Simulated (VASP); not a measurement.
**LaN in VASP: how settings move the LDA single point**

Aim: see what changed inputs do to the LDA single point of zincblende LaN, strained and with displaced atoms. This is a trial cell built on a prototype, not taken from a measured structure, and it needn't be the compound's ground state.

Program: VASP 6.6.1. PAW datasets, plane waves. All values are calculated for a non-magnetic cell, which may be hypothetical.

## (1) The structure to begin with

It is triclinic, P1 (No. 1); a = 3.875 Å, b = 3.914 Å, c = 4.020 Å, α = 91.5°, β = 118.8°, γ = 117.6° in the conventional setting, 22.43 Å³ an atom. Near La stand 4 N at 2.29–2.55 Å; near N stand 4 La at 2.29–2.55 Å.

Coordinates:

```cif
data_structure
_symmetry_space_group_name_H-M 'P 1'
_symmetry_Int_Tables_number 1
_cell_length_a 3.8755
_cell_length_b 4.0228
_cell_length_c 3.9144
_cell_angle_alpha 61.784
_cell_angle_beta 62.389
_cell_angle_gamma 61.150
_cell_volume 44.86
loop_
_atom_site_label
_atom_site_type_symbol
_atom_site_fract_x
_atom_site_fract_y
_atom_site_fract_z
_atom_site_occupancy
La1 La 0.02890 0.98150 0.96140 1
N1 N 0.24300 0.23750 0.26530 1
```

## (2) Reference

The input, INCAR:

```
ENCUT = 520.000000
SIGMA = 0.020000
EDIFF = 1.00e-07
GGA = CA
PREC = Accurate
IBRION = -1
ISIF = 2
ISMEAR = -1
NBANDS = 15
NELM = 120
NSW = 0
LASPH = .TRUE.
LCHARG = .FALSE.
LWAVE = .FALSE.
LREAL = .FALSE.
```

The input, KPOINTS:

```
KPOINTS created by Atomic Simulation Environment
0
Gamma
6 6 6
0 0 0
```

The input, POSCAR:

```
La N
 1.0000000000000000
    -0.0420000000000000    2.6960000000000002    2.7837000000000001
     2.8370000000000002   -0.1083000000000000    2.8500000000000001
     2.8045000000000000    2.7296999999999998   -0.0757000000000000
 La  N
   1   1
Cartesian
  5.4795480000000003  2.5959515299999998  2.8049459500000000
  1.4076153499999999  1.3535961599999999  1.3332308900000001
```

Potentials: the recommended LDA PAW datasets, 16 valence electrons.

Command:

```
$ mpirun -np 1 vasp_std
```

## (3) Try 1

The input, INCAR:

```
ENCUT = 520.000000
EDIFF = 1.00e-07
GGA = CA
PREC = Accurate
IBRION = -1
ISIF = 2
NBANDS = 15
NSW = 0
LASPH = .TRUE.
LCHARG = .FALSE.
LWAVE = .FALSE.
LREAL = .TRUE.
ISMEAR = -5
SIGMA = 0.01
NELM = 78
```

KPOINTS is that of step 2.

POSCAR is that of step 2.

## (4) Try 2

The input, INCAR:

```
ENCUT = 520.000000
SIGMA = 0.020000
GGA = CA
PREC = Accurate
IBRION = -1
ISIF = 2
ISMEAR = -1
NBANDS = 15
NSW = 0
LASPH = .TRUE.
LCHARG = .FALSE.
LWAVE = .FALSE.
EDIFF = 1e-09
LREAL = Auto
NELM = 52
```

KPOINTS is that of step 2.

POSCAR is that of step 2.

**Question.** What will these runs give? Wanted: for each run, changed; ending; energy change; pressure; electronic steps; usable.

**Answer**, as computed:

| run | changed | ending | energy change (meV/atom) | pressure (GPa) | gap on the mesh (eV; negative: overlap) | electronic steps | time | usable |
| --- | --- | --- | --- | --- | --- | --- | --- | --- |
| ref. | – | converged | 0 | -5.7 | 0.95 | 15 | 1.9 min | yes |
| 1 | LREAL = .TRUE., ISMEAR = -5, SIGMA = 0.01, NELM = 78 | converged | -4.5 | -5.0 | 0.95 | 14 | 3.7 min | no |
| 2 | EDIFF = 1e-09, LREAL = Auto, NELM = 52 | converged | 0.0 | -5.7 | 0.95 | 17 | 5.3 min | yes |

What this shows: Of 2 altered inputs, 1 ended normally on a faulty or unsound input, 1 gave usable results.

Run times: 3 timed runs behind this (inputs of 2 atoms) needed 1.9 to 5.3 min of wall time each, on one MPI rank of Intel Xeon Platinum 8488C. Among them: LDA single point, 1.9 min. The hosts were shared, so the times are rough.
